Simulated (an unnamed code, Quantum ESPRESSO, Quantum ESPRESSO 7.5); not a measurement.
**Gate doping of honeycomb SiC, 1 layer**

Aim: where the induced charge goes and how the bands change when honeycomb SiC, 1 layer is doped by a gate.

Calculated with Quantum ESPRESSO 7.5; plane-wave DFT, PBE, GBRV ultrasoft pseudopotentials (geometry by the unnamed code with PAW datasets; geometry under PBE).

## (1) The starting structure

The cell holds 2 atoms: 1 C and 1 Si. Cell: a = 3.100 Å, b = 3.100 Å, c = 22.000 Å, α = 90.0°, β = 90.0°, γ = 120.0°. It derives from SiC. Vacuum lies along c.

This sheet is a model structure: its symmetry is held, and its stability is not tested here.

## (2) Relaxation with the unnamed code

A relaxation in the unnamed code fixes the structure of this slab for the runs on it.

Contents of input.yaml:

```yaml
crystal:
  lattice:
    - [3.1, 0.0, 0.0]
    - [-1.55, 2.6846787517, 0.0]
    - [0.0, 0.0, 22.0]
  atoms:
    - { symbol: C, position: [0.6666666667, 0.3333333333, 0.5] }
    - { symbol: Si, position: [0.3333333333, 0.6666666667, 0.5] }
kpoints:
  mp_grid: { grid: [12, 12, 1] }
hamiltonian:
  xc: pbe
scf:
  occupations: { method: fermi_dirac, width: 0.05 }
  convergence: { dr2_threshold: 1.0e-08 }
efield:
  axis: 3
  dipole_correction: true
  ramp_position: 0.97
  ramp_width: 0.04
relax:
  f_tol: 0.01
  cell: { fix: [c, alpha, beta] }
output:
  write_potential: true
  write_density: true
  volumetric_format: npy
```

On the command line:

```console
$ dft run input.yaml --threads 2 --pin off --max-ram 4096MiB --backend cpu --events-out ev --progress --plain --runs-dir out
```

Numbers of over 12 decimals in the logs are rounded to 6 here.

The program printed:

```text
Warning: relax.cell: scf.convergence.dr2_threshold = 1e-8 eV is looser than the 2e-10 eV advised for a relaxation that steers and ends on the stress (1e-10 eV for each atom of the cell: 2). What an SCF threshold leaves in a stress goes as its square root, and in the free energy as the threshold itself, and one threshold admits the most on a small cell: [figures from the program's tests cut] Set scf.convergence.dr2_threshold to 2e-10 eV or tighter. The threshold is an SCF's pass mark: one that does not reach it within its budget of iterations ends unconverged, or closes short of it on a stop that the run arms, and scf.convergence.dr2_threshold's page says what that costs each kind of run
Engine: dft, aarch64-unknown-linux-gnu
Pseudopotentials: kind: paw
Pseudopotential: C, paw, valence charge 4, recommended cutoff 420 eV (normal), C.paw
Pseudopotential: Si, paw, valence charge 4, recommended cutoff 420 eV (normal), Si.paw
Functional definition: PBE
  parameter kappa = 0.804
  parameter beta = 0.066725
  exchange = pbe_x(kappa = kappa, mu = beta*pi^2/3)
  correlation = pbe_c(beta = beta)
Crystal: 2 atoms, lattice volume = 183.095 Å³
Basis set: ecut = 420 eV, 3529 PW (Γ), exchange–correlation on 48×48×300 points (8 copies of the dense FFT grid, shifted against one another)
Bands: 8, of which v1, the nominal top of the filled ones, is band 4 counted from 1 (3 counted from 0)
Symmetry: 6 space group operations
k-points: 19 of 144 (time reversal used)
Non-local potential: C, projectors of the file, l = 0: 2, l = 1: 2, l = 2: 1
Non-local potential: Si, projectors of the file, l = 0: 2, l = 1: 2, l = 2: 2
PAW form: soft (Blöchl's): semilocal exchange-correlation on the pseudo side does not see the compensation charge
PAW one-centre angular grid: C, 110 points (default); XC on 64 Gauss nodes
PAW one-centre angular grid: Si, 110 points (default); XC on 64 Gauss nodes
Initial density: superposition of atomic densities (neutral atoms: chi_scale 0, normalization atom), corrected by the library's trained network
Initial wavefunctions: pseudopotential atomic-orbital guess
Functional: x = pbe(κ = 0.804, μ = 0.219515), c = pbe(β = 0.066725)
SCF iter   1: F=—  HF=-886.151587 eV  |F-HF|=—  |Δ(HF+E_count)|=         —  Δρ=1.12e-3  dr2=2.40e-3  ethr=1.77e-3  p=0.000 e·Å  D=9.50e-7 V/Å  ΔV_dip=-0.00 eV  dr2_dipole=5.66e-9  V_vac-E_F(+/−)=3.93/3.93 eV  ⟨swp⟩=7.6  Hψ=1520  notcnv=0
efield: sawtooth ramp at fractional position 0.9700 (set: `efield.ramp_position`, or a place that a band, a saddle search or an elastic batch's reference lends), width 0.0400; the density the first Hamiltonian is built on has a dipole p = 0.000 e·Å; the dipole correction subtracts the counter field D = 9.50e-7 V/Å, which shifts the + side's vacuum level by -0.00 eV against the − side's; the planar-averaged density in the ramp window peaks in size at 8.6e-7 e/Å³
preconditioner: auto → none  [insulator: Δε(μ)=2.531 eV  Ē_g=11.349 eV  σ=0.050 eV  W_gap=1.00  n_scr=10 (ndim 8)  ℏωp=7.8 eV  f_vac=0.776  D(μ)=0.00/eV (n_scr^D=0)  ε∞_Penn≈1.5]
SCF iter   2: F=—  HF=-886.152453 eV  |F-HF|=—  |Δ(HF+E_count)|=   8.66e-4  Δρ=5.12e-4  dr2=4.62e-4  ethr=3.01e-5  p=0.000 e·Å  D=5.38e-5 V/Å  ΔV_dip=-0.00 eV  dr2_dipole=2.37e-8  V_vac-E_F(+/−)=3.85/3.85 eV  ⟨swp⟩=2.7  Hψ=439  notcnv=0
SCF iter   3: F=—  HF=-886.152987 eV  |F-HF|=—  |Δ(HF+E_count)|=   5.34e-4  Δρ=3.27e-4  dr2=2.35e-4  ethr=5.77e-6  p=-0.000 e·Å  D=-1.56e-4 V/Å  ΔV_dip=0.00 eV  dr2_dipole=1.84e-7  V_vac-E_F(+/−)=3.79/3.78 eV  ⟨swp⟩=2.2  Hψ=303  notcnv=0
SCF iter   4: F=—  HF=-886.152953 eV  |F-HF|=—  |Δ(HF+E_count)|=   3.42e-5  Δρ=7.20e-5  dr2=5.78e-6  ethr=2.94e-6  p=0.000 e·Å  D=4.32e-5 V/Å  ΔV_dip=-0.00 eV  dr2_dipole=1.28e-8  V_vac-E_F(+/−)=3.79/3.79 eV  ⟨swp⟩=2.6  Hψ=226  notcnv=0
SCF iter   5: F=—  HF=-886.153016 eV  |F-HF|=—  |Δ(HF+E_count)|=   6.24e-5  Δρ=2.07e-5  dr2=1.63e-6  ethr=7.23e-8  p=-0.000 e·Å  D=-1.34e-4 V/Å  ΔV_dip=0.00 eV  dr2_dipole=1.33e-7  V_vac-E_F(+/−)=3.79/3.79 eV  ⟨swp⟩=2.1  Hψ=250  notcnv=0
SCF iter   6: F=—  HF=-886.153016 eV  |F-HF|=—  |Δ(HF+E_count)|=   6.50e-7  Δρ=9.51e-6  dr2=7.79e-7  ethr=2.03e-8  p=0.000 e·Å  D=1.15e-4 V/Å  ΔV_dip=-0.00 eV  dr2_dipole=1.00e-7  V_vac-E_F(+/−)=3.79/3.79 eV  ⟨swp⟩=2.4  Hψ=209  notcnv=0
SCF iter   7: F=—  HF=-886.153016 eV  |F-HF|=—  |Δ(HF+E_count)|=   1.25e-7  Δρ=2.22e-6  dr2=1.08e-8  ethr=9.74e-9  p=0.000 e·Å  D=7.32e-6 V/Å  ΔV_dip=-0.00 eV  dr2_dipole=5.01e-10  V_vac-E_F(+/−)=3.79/3.79 eV  ⟨swp⟩=2.2  Hψ=188  notcnv=0
SCF iter   8: F=-886.153016 eV  HF=-886.153016 eV  |F-HF|=8.66e-10  |Δ(HF+E_count)|=   3.29e-8  Δρ=3.39e-7  dr2=2.39e-10  ethr=1.25e-10  p=-0.000 e·Å  D=-3.84e-7 V/Å  ΔV_dip=0.00 eV  dr2_dipole=1.18e-11  V_vac-E_F(+/−)=3.79/3.79 eV  ⟨swp⟩=9.4  Hψ=832  notcnv=0
SCF 1 converged in 8 iterations: F = -886.153016 eV  dr2 = 2.39e-10
  greatest PAW one-centre occupation: 0.651 electrons in one spin orbital (limit 2), on the C atom at site 0 (counted from 0), in its partial waves of l = 0
relax step   1: F+E_penalty+E_count = -886.15301620 eV  Δ(F+E_penalty+E_count) = +0.000e0 eV  max|allowed force component| = 1.356e-5 eV/Å  Δτ_max = 0.0000 Å  P = -0.077 GPa  Ω = 183.095 Å³  fix = [c, alpha, beta]  reactions: c -0.000 GPa  (8 SCF iters, accepted)
Crystal: 2 atoms, lattice volume = 182.903 Å³
Initial density: handed on by an earlier stage of this run
Initial wavefunctions: those handed on with the density
iter 1 solved again at ethr=6.81e-7 eV; its pass at ethr=3.10e-3 eV (dr2=5.45e-5 eV) is discarded
SCF iter   1: F=—  HF=-886.153135 eV  |F-HF|=—  |Δ(HF+E_count)|=         —  Δρ=1.41e-4  dr2=5.47e-5  ethr=6.81e-7  p=-0.000 e·Å  D=-3.84e-7 V/Å  ΔV_dip=0.00 eV  dr2_dipole=3.86e-11  V_vac-E_F(+/−)=3.80/3.80 eV  ⟨swp⟩=1.2  Hψ=1173  notcnv=0
efield: sawtooth ramp at fractional position 0.9700 (set: `efield.ramp_position`, or a place that a band, a saddle search or an elastic batch's reference lends), width 0.0400; the density the first Hamiltonian is built on has a dipole p = -0.000 e·Å; the dipole correction subtracts the counter field D = -3.84e-7 V/Å, which shifts the + side's vacuum level by +0.00 eV against the − side's; the planar-averaged density in the ramp window peaks in size at 3.1e-8 e/Å³
preconditioner: auto → none  [insulator: Δε(μ)=2.545 eV  Ē_g=11.343 eV  σ=0.050 eV  W_gap=1.00  n_scr=10 (ndim 8)  ℏωp=7.8 eV  f_vac=0.773  D(μ)=0.00/eV (n_scr^D=0)  ε∞_Penn≈1.5]
[...]
efield: sawtooth ramp at fractional position 0.9700 (set: `efield.ramp_position`, or a place that a band, a saddle search or an elastic batch's reference lends), width 0.0400; the density the first Hamiltonian is built on has a dipole p = 0.000 e·Å; the dipole correction subtracts the counter field D = 3.50e-6 V/Å, which shifts the + side's vacuum level by -0.00 eV against the − side's; the planar-averaged density in the ramp window peaks in size at 3.1e-8 e/Å³
preconditioner: auto → none  [insulator: Δε(μ)=2.549 eV  Ē_g=11.349 eV  σ=0.050 eV  W_gap=1.00  n_scr=10 (ndim 8)  ℏωp=7.8 eV  f_vac=0.774  D(μ)=0.00/eV (n_scr^D=0)  ε∞_Penn≈1.5]
SCF iter   2: F=—  HF=-886.153234 eV  |F-HF|=—  |Δ(HF+E_count)|=   2.20e-5  Δρ=6.76e-5  dr2=8.21e-6  ethr=7.95e-7  p=-0.000 e·Å  D=-1.38e-5 V/Å  ΔV_dip=0.00 eV  dr2_dipole=5.72e-10  V_vac-E_F(+/−)=3.78/3.78 eV  ⟨swp⟩=2.0  Hψ=224  notcnv=0
SCF iter   3: F=—  HF=-886.153236 eV  |F-HF|=—  |Δ(HF+E_count)|=   1.55e-6  Δρ=1.59e-5  dr2=2.95e-7  ethr=1.03e-7  p=-0.000 e·Å  D=-1.86e-6 V/Å  ΔV_dip=0.00 eV  dr2_dipole=6.42e-11  V_vac-E_F(+/−)=3.79/3.79 eV  ⟨swp⟩=2.1  Hψ=220  notcnv=0
SCF iter   4: F=-886.153236 eV  HF=-886.153236 eV  |F-HF|=2.90e-9  |Δ(HF+E_count)|=   1.09e-7  Δρ=2.73e-6  dr2=9.04e-9  ethr=1.25e-10  p=-0.000 e·Å  D=-1.35e-5 V/Å  ΔV_dip=0.00 eV  dr2_dipole=5.53e-10  V_vac-E_F(+/−)=3.79/3.79 eV  ⟨swp⟩=8.0  Hψ=965  notcnv=0
SCF 3 converged in 4 iterations: F = -886.153236 eV  dr2 = 9.04e-9
  greatest PAW one-centre occupation: 0.652 electrons in one spin orbital (limit 2), on the C atom at site 0 (counted from 0), in its partial waves of l = 0
relax step   3: F+E_penalty+E_count = -886.15323573 eV  Δ(F+E_penalty+E_count) = -7.795e-5 eV  max|allowed force component| = 1.846e-4 eV/Å  Δτ_max = 0.0000 Å  P = +0.000 GPa  Ω = 182.697 Å³  energy of the carried Pulay correction = +7.553e-5 eV  fix = [c, alpha, beta]  reactions: c +0.000 GPa  (4 SCF iters, accepted)
Initial wavefunctions: pseudopotential atomic-orbital guess (no wavefunctions were taken with the density)
iter 1 solved again at ethr=2.07e-6 eV; its pass at ethr=3.10e-3 eV (dr2=1.65e-4 eV) is discarded
SCF iter   1: F=—  HF=-886.153129 eV  |F-HF|=—  |Δ(HF+E_count)|=         —  Δρ=4.29e-6  dr2=1.67e-8  ethr=2.07e-6  p=-0.000 e·Å  D=-1.35e-5 V/Å  ΔV_dip=0.00 eV  dr2_dipole=5.56e-10  V_vac-E_F(+/−)=3.79/3.79 eV  ⟨swp⟩=3.1  Hψ=1978  notcnv=0
efield: sawtooth ramp at fractional position 0.9700 (set: `efield.ramp_position`, or a place that a band, a saddle search or an elastic batch's reference lends), width 0.0400; the density the first Hamiltonian is built on has a dipole p = -0.000 e·Å; the dipole correction subtracts the counter field D = -1.35e-5 V/Å, which shifts the + side's vacuum level by +0.00 eV against the − side's; the planar-averaged density in the ramp window peaks in size at 3.1e-8 e/Å³
eigensolver tolerance schedule: the retry pair's looser diagonalisation over-reported the residual by 9880.47 of it (diagonalisation noise at an unbounded share of the residual, at the tolerance the schedule requests for it); recorded, not acted on — ethr = c·dr2/N_el stays at c = 1.0e-1
preconditioner: auto → none  [insulator: Δε(μ)=2.544 eV  Ē_g=11.343 eV  σ=0.050 eV  W_gap=1.00  n_scr=10 (ndim 8)  ℏωp=7.8 eV  f_vac=0.774  D(μ)=0.00/eV (n_scr^D=0)  ε∞_Penn≈1.5]
SCF iter   2: F=—  HF=-886.153173 eV  |F-HF|=—  |Δ(HF+E_count)|=   4.38e-5  Δρ=2.50e-6  dr2=1.31e-8  ethr=2.09e-10  p=0.000 e·Å  D=3.13e-6 V/Å  ΔV_dip=-0.00 eV  dr2_dipole=4.91e-10  V_vac-E_F(+/−)=3.79/3.79 eV  ⟨swp⟩=3.9  Hψ=332  notcnv=0
SCF iter   3: F=-886.153173 eV  HF=-886.153173 eV  |F-HF|=8.26e-10  |Δ(HF+E_count)|=   2.02e-9  Δρ=1.53e-6  dr2=1.74e-9  ethr=1.25e-10  p=-0.000 e·Å  D=-6.33e-6 V/Å  ΔV_dip=0.00 eV  dr2_dipole=1.56e-11  V_vac-E_F(+/−)=3.79/3.79 eV  ⟨swp⟩=8.9  Hψ=1163  notcnv=0
SCF 4 converged in 3 iterations: F = -886.153173 eV  dr2 = 1.74e-9
relax step   4: F+E_penalty+E_count = -886.15317325 eV  Δ(F+E_penalty+E_count) = +6.248e-5 eV  max|allowed force component| = 1.323e-4 eV/Å  Δτ_max = 0.0000 Å  P = -0.000 GPa  Ω = 182.697 Å³  fix = [c, alpha, beta]  reactions: c -0.000 GPa  stress off target by 5.57e-4 GPa on what of the cell is left free  SCF on the basis re-selected at this cell (its energy is not comparable with the rows above)  (3 SCF iters)
basis re-selected at this cell: Δ(F+E_penalty+E_count) = +6.248e-5 eV, ΔP = -0.001 GPa vs the last step (what re-selecting the basis moved, of the pressure what is left beyond the Pulay correction that the steps carried, after the strain that the cell walked since its last selection, with what the two solves' SCF thresholds leave and, on support functions, any second-order correction that the steps lacked; it is no m [...]
WARN: The output density's exchange-correlation potential varies sharply where the density is thin. Do not read a vacuum level from v_tot or v_xc, or from such a field of the output density. On a cell that repeats whose density bears no net charge and no dipole along the vacuum's axis use v_es (v_loc + v_h of the components); under efield.dipole_correction with no amplitude use v_es + v_field, which holds any externa [...]
SCF converged after 3 iterations
Free energy (F): -886.153173 eV
Harris-Foulkes:  -886.153173 eV  (|F-HF|=8.26e-10)
Internal energy: -886.153173 eV  (E = F + TS)
E sigma→0 (E₀):  -886.153173 eV
Fermi energy:    -2.130255 eV
Dipole field:    D = -0.000001 V/Å  (p = -0.000001 e·Å, saw-weighted, corrected)
Work function:   Φ+ = 3.7855 eV   Φ− = 3.7854 eV
Levels:          The Fermi level and band energies are counted from a zero that moves with the ramp; work functions are not
--- Per-component energies (eV) ---
  E_band       = -71.859722
  E_kinetic    = 131.424156
  E_local      = -2269.408242  (includes V_loc(G=0)·N_el)
  E_nonlocal   = 52.682029
  E_hartree    = 1064.479199
  E_xc         = -103.405809
  E_vxc        = -106.393018  (∫ρ·V_xc dr)
  E_paw        = -612.031881  (= ΣΔE_a)
  E_vpaw       = -9.122975  (= ΣTr[D̂ρ^β])
  E_aug_tail   = 0.000014  (compensation charges beyond the density's cutoff)
  E_efield     = 0.000000  (sawtooth field / dipole correction)
  E_vefield    = 0.000001  (∫n·V_field dr)
  E_ewald      = 850.107361
  E_smearing   = -0.000000  (= −TS)
  E_closure    = 0.000000  (closes the sum)
  Σ components = -886.153173   (vs F -886.153173, Δ=0.00e0)
--- Forces (eV/Å), atoms counted from 1 ---
  atom   1  C      0.00000000     0.00000000    -0.00014012
  atom   2  Si     0.00000000    -0.00000000     0.00012455
  max |Σ_I F_I| component: 1.56e-5 eV/Å
--- Stress (GPa, compression-positive) ---
       -0.000557      -0.000000      -0.000000
       -0.000000      -0.000557       0.000000
       -0.000000       0.000000      -0.000138
  P = ⅓ Tr σ = -0.0004 GPa (-0.004 kbar)
--- Band table (eV; the first three rows and the last of 19) ---
  k-point 0: bands = ["-17.0606", "-7.1355", "-4.7085", "-4.7085", "-0.3126", "1.3355", "1.6813", "2.3063"]
  k-point 1: bands = ["-16.9464", "-7.0160", "-5.2101", "-4.8442", "-0.1224", "1.4662", "1.8318", "2.4721"]
  k-point 2: bands = ["-16.6078", "-6.6610", "-6.4123", "-5.1803", "0.3168", "1.8318", "2.2406", "2.6664"]
  k-point 18: bands = ["-13.5214", "-10.6428", "-9.0276", "-3.3751", "-0.8166", "3.5388", "3.8471", "5.4289"]
--- Relaxed structure (3 steps of the walk, 3 accepted, 1 SCFs on fresh bases) ---
  F+E_penalty+E_count = -886.15317325 eV   max|allowed force component| = 1.323e-4 eV/Å   (the final SCF, on the basis selected at the relaxed cell)
  cell:  # Å, volume = 182.6965 Å³
    - [3.096624, 0, 0]
    - [-1.548312, 2.681755, 0]
    - [0, 0, 22.0]
  atoms:
    - { symbol: C, position: [0.666667, 0.333333, 0.500000] }
    - { symbol: Si, position: [0.333333, 0.666667, 0.500000] }
```

It took 5.2 s on 2 threads of Arm Neoverse V2, shared host; peak memory 0.41 GiB; 9.6 s of CPU time.

The steps of the relaxation:

```tsv
step	energy less that of the first step (eV)	largest force component (eV/Å)	pressure (GPa)	volume (Å³)
1	0.0000	0.0000	-0.08	183.10
2	-0.0001	0.0000	-0.04	182.90
3	-0.0002	0.0002	0.00	182.70
4*	-0.0002	0.0001	0.00	182.70
```

Relaxation steps marked * repeat the geometry before them on a plane-wave basis chosen anew for their cell, so energy and pressure can jump there.

Forces are held to the 6 operations that the run works with; a distortion that breaks them can't arise in this run.

```tsv
cell as run	before	after	change
a (Å)	3.100	3.097	-0.1 %
b (Å)	3.100	3.097	-0.1 %
```

The relaxed structure:

```cif
data_structure
_symmetry_space_group_name_H-M 'P 1'
_symmetry_Int_Tables_number 1
_cell_length_a 3.0966
_cell_length_b 3.0966
_cell_length_c 22.0000
_cell_angle_alpha 90.000
_cell_angle_beta 90.000
_cell_angle_gamma 120.000
_cell_volume 182.70
loop_
_atom_site_label
_atom_site_type_symbol
_atom_site_fract_x
_atom_site_fract_y
_atom_site_fract_z
_atom_site_occupancy
C1 C 0.66667 0.33333 0.50000 1
Si2 Si 0.33333 0.66667 0.50000 1
```

Read from the output:

| Quantity | Value |
| --- | --- |
| free energy | -886.1532 eV |
| Fermi energy | -2.130 eV |
| gap by band count | 2.544 eV |
| symmetry operations | 6 |
| dipole along the normal | -7.72e-7 e·Å |
| vacuum level at the upper face over a Fermi level inside the gap | 3.785 eV |
| vacuum level at the lower face over a Fermi level inside the gap | 3.785 eV |

[end of part 1 of 7]

[Logs are printed without paths, hosts, clocks, repeated set-up lines and the standing remarks that a program may print on its own settings, such as how far it seeks lower states.]

[Hosts, paths, dates, database ids (printed as entryN), source tags and the programs' standing remarks are cut or masked in the printed files.]

[Maps of the electrostatic potential energy from the unnamed code leave out the sawtooth potential of an applied field or a dipole correction, so their vacuum need not be flat; planar profiles and work functions include it.]
